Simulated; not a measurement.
**La3InN (antiperovskite): how the settings move a single-point run**

Aim: see which settings change the result for La3InN (antiperovskite), by how much, and at what cost.

Program: an electronic-structure code. Level of theory: reference: DFT PBE, spin-orbit coupling, plane waves, PAW. These are calculated values, not measurements.

4 further runs of the same task are left out: 1 for a known fault of the program, 3 that didn't finish.

### 1 The system as given

Symmetry: Pm-3m, No. 221, cubic system. The conventional cell has a = 5.141 Å, b = 5.141 Å, c = 5.141 Å, α = 90.00°, β = 90.00°, γ = 90.00°. Around La (site symmetry 4/mmm) lie 2 N at 2.57 Å. In (site symmetry m-3m) is surrounded by 12 La at 3.64 Å. Around N (site symmetry m-3m) lie 6 La at 2.57 Å.

Structure file:

```
CELL_PARAMETERS angstrom
5.14141 0.00000 0.00000
0.00000 5.14141 0.00000
0.00000 0.00000 5.14141
ATOMIC_POSITIONS crystal
La 0.00000 0.50000 0.50000
La 0.50000 0.00000 0.50000
La 0.50000 0.50000 0.00000
In 0.00000 0.00000 0.00000
N 0.50000 0.50000 0.50000
```

### 2 The reference run

The input, input.yaml:

```yaml
crystal:
  lattice:
    - [5.1414059703, 0.0, 0.0]
    - [0.0, 5.1414059703, 0.0]
    - [0.0, 0.0, 5.1414059703]
  atoms:
    - { symbol: La, position: [0.0, 0.5, 0.5] }
    - { symbol: La, position: [0.5, 0.0, 0.5] }
    - { symbol: La, position: [0.5, 0.5, 0.0] }
    - { symbol: In, position: [0.0, 0.0, 0.0] }
    - { symbol: "N", position: [0.5, 0.5, 0.5] }
basis:
  ecutwfc: 420
  ecutrho_ratio: 4
kpoints:
  mp_grid: { grid: [6, 6, 6] }
hamiltonian:
  xc: pbe
scf:
  occupations: { method: gaussian, width: 0.05 }
output:
  forces: true
  stress: true
  eigenvalues: true
  populations: true
  hubbard: { sites: [{ species: La, l: f }] }
magnetization:
  noncollinear: true
  spin_orbit: true
```

Launch:

```sh
$ dft run input.yaml --threads 4 --pin off --max-ram 8192MiB --backend cpu --events-out ev --progress --plain --runs-dir out
```

From the output:

```text
[...]
Basis set: ecut = 420 eV, 2601 PW (Γ), exchange–correlation on 72×72×72 points (8 copies of the dense FFT grid, shifted against one another)
[...]
Magnetic group: BNS 221.93 (UNI 1595), of the structure as read, at distance tolerance 5.1e-5 Å
k-points: 20 of 216
[...]
SCF iter   1: F=—  HF=-24754.933664 eV  |F-HF|=—  |Δ(HF+E_count)|=         —  Δρ=3.06e-2  dr2=2.08e0  dr2_m=0.00e0 (ungated)  ethr=3.10e-3  |M|=0.00e0 ∫|m|=0.00e0 μB  |m|>n=0.0e0 m-floor=0.0e0 τ_xc=0.0e0  β_m=0.30  ⟨swp⟩=5.3  Hψ=3539  notcnv=0
preconditioner: auto → Resta (q_TF=auto, 2.317 Å⁻¹)  ε∞=4.5  [insulator: Δε(μ)=0.078 eV  Ē_g=11.455 eV  σ=0.050 eV  W_gap=0.61  n_scr=26 (ndim 8)  ℏωp=21.4 eV  f_vac=0.000  D(μ)=2.93/eV (n_scr^D=18)  ε∞_Penn≈4.5]
[...]
SCF iter   2: F=—  HF=-24754.485276 eV  |F-HF|=—  |Δ(HF+E_count)|=   4.48e-1  Δρ=1.90e-2  dr2=7.37e-1  dr2_m=0.00e0 (ungated)  ethr=3.10e-3  |M|=0.00e0 ∫|m|=0.00e0 μB  |m|>n=0.0e0 m-floor=0.0e0 τ_xc=0.0e0  β_m=0.51  ⟨swp⟩=2.5  Hψ=1075  notcnv=0  defer=34
[...]
SCF iter   7: F=—  HF=-24754.336258 eV  |F-HF|=—  |Δ(HF+E_count)|=   8.70e-5  Δρ=5.24e-5  dr2=3.39e-6  dr2_m=0.00e0 (ungated)  ethr=1.83e-7  |M|=0.00e0 ∫|m|=0.00e0 μB  |m|>n=0.0e0 m-floor=0.0e0 τ_xc=0.0e0  β_m=0.88  ⟨swp⟩=2.0  Hψ=1093  notcnv=0  defer=82
SCF iter   8: F=-24754.336261 eV  HF=-24754.336261 eV  |F-HF|=1.15e-8  |Δ(HF+E_count)|=   2.94e-6  Δρ=7.17e-6  dr2=7.80e-8  dr2_m=0.00e0 (ungated)  ethr=1.96e-10  |M|=0.00e0 ∫|m|=0.00e0 μB  |m|>n=0.0e0 m-floor=0.0e0 τ_xc=0.0e0  ⟨swp⟩=15.2  Hψ=3389  notcnv=0
[...]
SCF converged after 8 iterations
Magnetization: |M| = 0.0000 μB,  M = (+0.0000, +0.0000, +0.0000) μB
[...]
Free energy (F): -24754.336261 eV
[...]
E sigma→0 (E₀):  -24754.332752 eV
[...]
Fermi energy:    11.433578 eV
[...]
  P = ⅓ Tr σ = 0.0001 GPa (0.001 kbar)
[...]
```

It took 21 s on 4 threads of Intel Xeon Platinum 8259CL at 2.50GHz (Skylake/Cascade Lake), shared host; peak memory 1.3 GiB.

### 3 Variant: hubbard.sites [{species: La, l: f, u_eff: 6.0}], hubbard.double_counting fll

Edit input.yaml of step 2 so:

```diff
@@ -18,2 +18,3 @@
   xc: pbe
+  hubbard: { sites: [{ species: La, l: f, u_eff: 6.0 }], double_counting: fll }
 scf:
@@ -23,5 +24,6 @@
   stress: true
-  eigenvalues: true
-  populations: true
-  hubbard: { sites: [{ species: La, l: f }] }
+  write_density: true
+  write_potential: true
+  elf: true
+  volumetric_format: npy
 magnetization:
```

Launch:

```sh
$ dft run input.yaml --threads 4 --pin off --max-ram 8192MiB --backend cpu --events-out ev --progress --plain --runs-dir out
```

Log, shortened:

```text
Warning: RAYON_NUM_THREADS=4 ignored (pool sized by the plan → 4); use --threads N
La: projections on atomic orbitals take those of the free atom [Kr 4d10] 4f0 5s2 5p6 5d1 6s2, of charge +0.00 (hamiltonian.pseudopotentials.projection_atoms); the dataset's partial waves leave at most 8.5e-6 of an orbital's norm unspanned inside its sphere
In: projections on atomic orbitals take those of the free atom [Kr] 4d10 5s2 5p1, of charge +0.00 (hamiltonian.pseudopotentials.projection_atoms); the dataset's partial waves leave at most 1.3e-7 of an orbital's norm unspanned inside its sphere
N: projections on atomic orbitals take those of the free atom [He] 2s2 2p3, of charge +0.00 (hamiltonian.pseudopotentials.projection_atoms); the dataset's partial waves leave at most 3.0e-12 of an orbital's norm unspanned inside its sphere
[...]
Pseudopotentials: kind: paw_fr
Pseudopotential: La, paw_fr, valence charge 11, recommended cutoff 420 eV (normal), La.paw#standard-fr
Pseudopotential: In, paw_fr, valence charge 13, recommended cutoff 420 eV (normal), In.paw#standard-fr
Pseudopotential: N, paw_fr, valence charge 5, recommended cutoff 420 eV (normal), N.paw#standard-fr
Functional definition: PBE
[...]
Absolute magnetization: 0.0000 μB (∫|m|)
  site 0: m = (+0.0000, +0.0000, +0.0000) μB, |m| = 0.0000 μB  (R = 1.06 Å)
  site 1: m = (+0.0000, +0.0000, +0.0000) μB, |m| = 0.0000 μB  (R = 1.06 Å)
  site 2: m = (+0.0000, +0.0000, +0.0000) μB, |m| = 0.0000 μB  (R = 1.06 Å)
  site 3: m = (+0.0000, +0.0000, +0.0000) μB, |m| = 0.0000 μB  (R = 1.50 Å)
  site 4: m = (+0.0000, +0.0000, +0.0000) μB, |m| = 0.0000 μB  (R = 1.06 Å)
Free energy (F): -24753.327661 eV
[...]
E sigma→0 (E₀):  -24753.324250 eV
Entropy (-TS):   -0.006822 eV (-1.364 meV/atom)
Fermi energy:    11.508265 eV
[...]
--- Hubbard shell moments (per corrected site; Tr N, ν in electrons; μ in μ_B) ---
  shell 0: Tr N=0.0696  μ_S=(+0.0000, -0.0000, -0.0000)  μ_L=(-0.0000, +0.0000, +0.0000)  μ=(-0.0000, +0.0000, -0.0000)  ν=0.0004 (axis n/a)
  shell 1: Tr N=0.0696  μ_S=(-0.0000, -0.0000, +0.0000)  μ_L=(+0.0000, -0.0000, +0.0000)  μ=(+0.0000, -0.0000, +0.0000)  ν=0.0004 (axis n/a)
  shell 2: Tr N=0.0696  μ_S=(-0.0000, -0.0000, +0.0000)  μ_L=(-0.0000, -0.0000, -0.0000)  μ=(-0.0000, -0.0000, -0.0000)  ν=0.0004 (axis n/a)
--- Forces (eV/Å), atoms counted from 1 ---
  atom   1  La    -0.00000000     0.00000000     0.00000000
  atom   2  La     0.00000000     0.00000000     0.00000000
  atom   3  La     0.00000000    -0.00000000     0.00000000
  atom   4  In    -0.00000000     0.00000000     0.00000000
  atom   5  N      0.00000000     0.00000000     0.00000000
[...]
--- Stress (GPa, compression-positive) ---
        1.955747      -0.000000       0.000000
        0.000000       1.955747       0.000000
        0.000000       0.000000       1.955747
  P = ⅓ Tr σ = 1.9557 GPa (19.557 kbar)
--- Band table (eV; the first three rows and the last of 20) ---
[...]
Occupation matrices written to <dir>
```

Run time: 34 s. Hardware: 4 threads of Intel Xeon Platinum 8259CL at 2.50GHz (Skylake/Cascade Lake), shared host; peak memory 1.8 GiB.

Changing the Hubbard U moves the energy by +201.7 meV/atom, and the pressure goes from 0.0 to 2.0 GPa. The U term adds an energy of its own, so the shift says nothing about which run is better.

### 4 Variant: scf.algorithm direct_min

Edit input.yaml of step 2 so:

```diff
@@ -20,2 +20,3 @@
   occupations: { method: gaussian, width: 0.05 }
+  algorithm: direct_min
 output:
@@ -23,5 +24,2 @@
   stress: true
-  eigenvalues: true
-  populations: true
-  hubbard: { sites: [{ species: La, l: f }] }
 magnetization:
```

Launch:

```sh
$ dft run input.yaml --threads 4 --pin off --max-ram 8192MiB --backend cpu --events-out ev --progress --plain --runs-dir out
```

Log, shortened:

```text
Warning: RAYON_NUM_THREADS=4 ignored (pool sized by the plan → 4); use --threads N
[...]
[... 5 set-up lines as earlier in the session ...]
[...]
non-collinear run that drives no moment, with spin-orbit: no starting moment large enough to seed its density (crystal.atoms[].spin), no starting occupations that ask for one, no magnetisation constraint and no magnetic field, so the semilocal B_xc is pinned to zero
Crystal: 5 atoms, lattice volume = 135.908 Å³
Basis set: ecut = 420 eV, 2601 PW (Γ), exchange–correlation on 72×72×72 points (8 copies of the dense FFT grid, shifted against one another)
[...]
  site 1: m = (+0.0000, +0.0000, +0.0000) μB, |m| = 0.0000 μB  (R = 1.06 Å)
  site 2: m = (+0.0000, +0.0000, +0.0000) μB, |m| = 0.0000 μB  (R = 1.06 Å)
  site 3: m = (+0.0000, +0.0000, +0.0000) μB, |m| = 0.0000 μB  (R = 1.50 Å)
  site 4: m = (+0.0000, +0.0000, +0.0000) μB, |m| = 0.0000 μB  (R = 1.06 Å)
Free energy (F): -24754.336261 eV
[...]
E sigma→0 (E₀):  -24754.332753 eV
Entropy (-TS):   -0.007016 eV (-1.403 meV/atom)
Fermi energy:    11.433630 eV
[...]
--- Forces (eV/Å), atoms counted from 1 ---
  atom   1  La    -0.00000000    -0.00000000    -0.00000000
  atom   2  La    -0.00000000     0.00000000     0.00000000
  atom   3  La     0.00000000     0.00000000     0.00000000
  atom   4  In    -0.00000000    -0.00000000     0.00000000
  atom   5  N      0.00000000     0.00000000     0.00000000
[...]
--- Stress (GPa, compression-positive) ---
        0.000258      -0.000000      -0.000000
        0.000000       0.000258       0.000000
        0.000000       0.000000       0.000258
  P = ⅓ Tr σ = 0.0003 GPa (0.003 kbar)
--- Band table (eV; the first three rows and the last of 20) ---
[...]
```

It took 60 s on 4 threads of Intel Xeon Platinum 8259CL at 2.50GHz (Skylake/Cascade Lake), shared host; peak memory 1.5 GiB.

Energy and cycle count are those of the reference, so the change (solver) left the result and the number of cycles as they were. Cost: 60 s against 21 s.

### 5 Variant: xc_grid 3, mp_grid.grid [8, 8, 8]

Edit input.yaml of step 2 so:

```diff
@@ -14,4 +14,5 @@
   ecutrho_ratio: 4
+  xc_grid: 3
 kpoints:
-  mp_grid: { grid: [6, 6, 6] }
+  mp_grid: { grid: [8, 8, 8] }
 hamiltonian:
@@ -23,5 +24,6 @@
   stress: true
-  eigenvalues: true
-  populations: true
-  hubbard: { sites: [{ species: La, l: f }] }
+  write_density: true
+  write_potential: true
+  elf: true
+  volumetric_format: npy
 magnetization:
```

Launch:

```sh
$ dft run input.yaml --threads 4 --pin off --max-ram 8192MiB --backend cpu --events-out ev --progress --plain --runs-dir out
```

Log, shortened:

```text
Warning: RAYON_NUM_THREADS=4 ignored (pool sized by the plan → 4); use --threads N
[...]
[... 5 set-up lines as earlier in the session ...]
[...]
non-collinear run that drives no moment, with spin-orbit: no starting moment large enough to seed its density (crystal.atoms[].spin), no starting occupations that ask for one, no magnetisation constraint and no magnetic field, so the semilocal B_xc is pinned to zero
Crystal: 5 atoms, lattice volume = 135.908 Å³
Basis set: ecut = 420 eV, 2601 PW (Γ), exchange–correlation on 108×108×108 points (27 copies of the dense FFT grid, shifted against one another)
[...]
  site 1: m = (+0.0000, +0.0000, +0.0000) μB, |m| = 0.0000 μB  (R = 1.06 Å)
  site 2: m = (+0.0000, +0.0000, +0.0000) μB, |m| = 0.0000 μB  (R = 1.06 Å)
  site 3: m = (+0.0000, +0.0000, +0.0000) μB, |m| = 0.0000 μB  (R = 1.50 Å)
  site 4: m = (+0.0000, +0.0000, +0.0000) μB, |m| = 0.0000 μB  (R = 1.06 Å)
Free energy (F): -24754.364507 eV
[...]
E sigma→0 (E₀):  -24754.363860 eV
Entropy (-TS):   -0.001293 eV (-0.259 meV/atom)
Fermi energy:    11.367912 eV
[...]
--- Forces (eV/Å), atoms counted from 1 ---
  atom   1  La     0.00000000     0.00000000    -0.00000000
  atom   2  La     0.00000000     0.00000000    -0.00000000
  atom   3  La     0.00000000    -0.00000000     0.00000000
  atom   4  In     0.00000000    -0.00000000     0.00000000
  atom   5  N      0.00000000    -0.00000000     0.00000000
[...]
--- Stress (GPa, compression-positive) ---
       -0.104628      -0.000000       0.000000
       -0.000000      -0.104628       0.000000
        0.000000       0.000000      -0.104628
  P = ⅓ Tr σ = -0.1046 GPa (-1.046 kbar)
--- Band table (eV; the first three rows and the last of 35) ---
[...]
```

Run time: 38 s. Hardware: 4 threads of Intel Xeon Platinum 8259CL at 2.50GHz (Skylake/Cascade Lake), shared host; peak memory 1.4 GiB.

Changing the numerical grids and k-point mesh moves the energy by -5.6 meV/atom. Of the settings changed, the mesh is the one that moves energies this far.

### 6 Changed: mp_grid.grid [8, 8, 8], hubbard.sites [{species: La, l: f, u_eff: 8.0}], hubbard.double_counting fll

Edit input.yaml of step 2 so:

```diff
@@ -15,5 +15,6 @@
 kpoints:
-  mp_grid: { grid: [6, 6, 6] }
+  mp_grid: { grid: [8, 8, 8] }
 hamiltonian:
   xc: pbe
+  hubbard: { sites: [{ species: La, l: f, u_eff: 8.0 }], double_counting: fll }
 scf:
@@ -23,5 +24,2 @@
   stress: true
-  eigenvalues: true
-  populations: true
-  hubbard: { sites: [{ species: La, l: f }] }
 magnetization:
```

Launch:

```sh
$ dft run input.yaml --threads 4 --pin off --max-ram 8192MiB --backend cpu --events-out ev --progress --plain --runs-dir out
```

Log, shortened:

```text
Warning: RAYON_NUM_THREADS=4 ignored (pool sized by the plan → 4); use --threads N
La: projections on atomic orbitals take those of the free atom [Kr 4d10] 4f0 5s2 5p6 5d1 6s2, of charge +0.00 (hamiltonian.pseudopotentials.projection_atoms); the dataset's partial waves leave at most 8.5e-6 of an orbital's norm unspanned inside its sphere
In: projections on atomic orbitals take those of the free atom [Kr] 4d10 5s2 5p1, of charge +0.00 (hamiltonian.pseudopotentials.projection_atoms); the dataset's partial waves leave at most 1.3e-7 of an orbital's norm unspanned inside its sphere
N: projections on atomic orbitals take those of the free atom [He] 2s2 2p3, of charge +0.00 (hamiltonian.pseudopotentials.projection_atoms); the dataset's partial waves leave at most 3.0e-12 of an orbital's norm unspanned inside its sphere
[...]
[... 1 set-up line as earlier in the session ...]
[...]
--- Hubbard shell moments (per corrected site; Tr N, ν in electrons; μ in μ_B) ---
  shell 0: Tr N=0.0542  μ_S=(+0.0000, -0.0000, +0.0000)  μ_L=(+0.0000, -0.0000, +0.0000)  μ=(+0.0000, -0.0000, +0.0000)  ν=0.0003 (axis n/a)
  shell 1: Tr N=0.0542  μ_S=(+0.0000, -0.0000, +0.0000)  μ_L=(+0.0000, -0.0000, -0.0000)  μ=(+0.0000, -0.0000, -0.0000)  ν=0.0003 (axis n/a)
  shell 2: Tr N=0.0542  μ_S=(+0.0000, -0.0000, +0.0000)  μ_L=(-0.0000, +0.0000, +0.0000)  μ=(-0.0000, +0.0000, +0.0000)  ν=0.0003 (axis n/a)
--- Forces (eV/Å), atoms counted from 1 ---
  atom   1  La     0.00000000    -0.00000000    -0.00000000
  atom   2  La    -0.00000000    -0.00000000    -0.00000000
  atom   3  La    -0.00000000    -0.00000000     0.00000000
  atom   4  In     0.00000000    -0.00000000    -0.00000000
  atom   5  N      0.00000000    -0.00000000    -0.00000000
[...]
--- Stress (GPa, compression-positive) ---
        2.287871       0.000000       0.000000
        0.000000       2.287871       0.000000
        0.000000       0.000000       2.287871
  P = ⅓ Tr σ = 2.2879 GPa (22.879 kbar)
Occupation matrices written to <dir>
```

It took 44 s on 4 threads of Intel Xeon Platinum 8259CL at 2.50GHz (Skylake/Cascade Lake), shared host; peak memory 2.2 GiB.

Changing the k-point mesh and Hubbard U moves the energy by +231.4 meV/atom, and the pressure goes from 0.0 to 2.3 GPa. The U term adds an energy of its own, so the shift says nothing about which run is better. Cost: 9 SCF cycles against 8, 44 s against 21 s.

### 7 Variant: ecutwfc 600 eV

Edit input.yaml of step 2 so:

```diff
@@ -12,3 +12,3 @@
 basis:
-  ecutwfc: 420
+  ecutwfc: "600 eV"
   ecutrho_ratio: 4
@@ -23,5 +23,2 @@
   stress: true
-  eigenvalues: true
-  populations: true
-  hubbard: { sites: [{ species: La, l: f }] }
 magnetization:
```

Launch:

```sh
$ dft run input.yaml --threads 4 --pin off --max-ram 8192MiB --backend cpu --events-out ev --progress --plain --runs-dir out
```

Log, shortened:

```text
Warning: RAYON_NUM_THREADS=4 ignored (pool sized by the plan → 4); use --threads N
[...]
[... 5 set-up lines as earlier in the session ...]
[...]
non-collinear run that drives no moment, with spin-orbit: no starting moment large enough to seed its density (crystal.atoms[].spin), no starting occupations that ask for one, no magnetisation constraint and no magnetic field, so the semilocal B_xc is pinned to zero
Crystal: 5 atoms, lattice volume = 135.908 Å³
Basis set: ecut = 600 eV, 4553 PW (Γ), exchange–correlation on 90×90×90 points (8 copies of the dense FFT grid, shifted against one another)
[...]
  site 0: m = (+0.0000, +0.0000, +0.0000) μB, |m| = 0.0000 μB  (R = 1.06 Å)
  site 1: m = (+0.0000, +0.0000, +0.0000) μB, |m| = 0.0000 μB  (R = 1.06 Å)
  site 2: m = (+0.0000, +0.0000, +0.0000) μB, |m| = 0.0000 μB  (R = 1.06 Å)
  site 3: m = (+0.0000, +0.0000, +0.0000) μB, |m| = 0.0000 μB  (R = 1.50 Å)
  site 4: m = (+0.0000, +0.0000, +0.0000) μB, |m| = 0.0000 μB  (R = 1.06 Å)
Free energy (F): -24754.343325 eV
[...]
E sigma→0 (E₀):  -24754.339815 eV
Entropy (-TS):   -0.007020 eV (-1.404 meV/atom)
Fermi energy:    11.433492 eV
[...]
--- Forces (eV/Å), atoms counted from 1 ---
  atom   1  La     0.00000000    -0.00000000     0.00000000
  atom   2  La     0.00000000     0.00000000     0.00000000
  atom   3  La     0.00000000     0.00000000     0.00000000
  atom   4  In     0.00000000     0.00000000     0.00000000
  atom   5  N      0.00000000     0.00000000     0.00000000
[...]
--- Stress (GPa, compression-positive) ---
        0.001823       0.000000       0.000000
        0.000000       0.001823       0.000000
       -0.000000       0.000000       0.001823
  P = ⅓ Tr σ = 0.0018 GPa (0.018 kbar)
```

Wall time 26 s (4 threads of Intel Xeon Platinum 8259CL at 2.50GHz (Skylake/Cascade Lake), shared host); peak memory 1.8 GiB.

Changing the cutoff moves the energy by -1.4 meV/atom. More plane waves (600 against 420 eV) lower the energy, so the reference carries about that much basis error.

### 8 Side by side

| run | ending | energy change | pressure (GPa) | gap (eV) | force (eV/Å) | cycles | time |
| --- | --- | --- | --- | --- | --- | --- | --- |
| reference | converged | 0 | 0.0 | 0.00 | 0.00 | 8 | 21 s |
| 1: hubbard.sites [{species: La, l: f, u_eff: 6.0}], hubbard.double_counting fll | converged | +201.7 meV/atom (U changed: no physical gain or loss) | 2.0 | 0.00 | 0.00 | 9 | 34 s |
| 2: scf.algorithm direct_min | converged | 0.0 meV/atom | 0.0 | 0.00 | 0.00 | 8 | 60 s |
| 3: xc_grid 3, mp_grid.grid [8, 8, 8] | converged | -5.6 meV/atom | -0.1 | 0.00 | 0.00 | 9 | 38 s |
| 4: mp_grid.grid [8, 8, 8], hubbard.sites [{species: La, l: f, u_eff: 8.0}], hubbard.double_counting fll | converged | +231.4 meV/atom (U changed: no physical gain or loss) | 2.3 | 0.00 | 0.00 | 9 | 44 s |
| 5: ecutwfc 600 eV | converged | -1.4 meV/atom | 0.0 | 0.00 | 0.00 | 8 | 26 s |

Times don't compare one to one where runs were asked for different outputs or read a saved state (see the inputs); cycles may leave out searches for a lower state.

Residual by cycle in the longest SCF loop of each run; runs are numbered as in the table. The quantity is the density residual dr2, in eV.

| cycle | reference | run 1 | run 2 | run 3 | run 4 | run 5 |
| --- | --- | --- | --- | --- | --- | --- |
| 1 | 2.08 | 2.1 | 2.08 | 2.04 | 2.04 | 2.09 |
| 2 | 0.737 | 0.748 | 3.44 | 0.995 | 1.02 | 0.737 |
| 3 | 0.0403 | 0.0459 | 0.0152 | 0.0498 | 0.0372 | 0.0402 |
| 4 | 0.0159 | 0.0101 | 1.7e-4 | 0.0149 | 0.00274 | 0.0159 |
| 5 | 0.00308 | 0.00381 | 2.1e-5 | 8.6e-4 | 0.00128 | 0.00304 |
| 6 | 9.3e-5 | 1.1e-4 | 5.5e-6 | 7.4e-5 | 9.2e-5 | 9.3e-5 |
| 7 | 3.4e-6 | 1.9e-6 | 4.7e-7 | 3.5e-6 | 8.6e-6 | 3.3e-6 |
| 8 | 7.8e-8 | 1.1e-7 | 7.6e-9 | 1.4e-7 | 5.7e-7 | 8.5e-8 |
| 9 | - | 3.9e-9 | - | 1.9e-8 | 3.1e-8 | - |

Of the converged runs whose energies compare with the reference's, «xc_grid 3, mp_grid.grid [8, 8, 8]» moves the energy most (-5.6 meV/atom). A changed U is a change of model: its shifts are not errors of convergence.
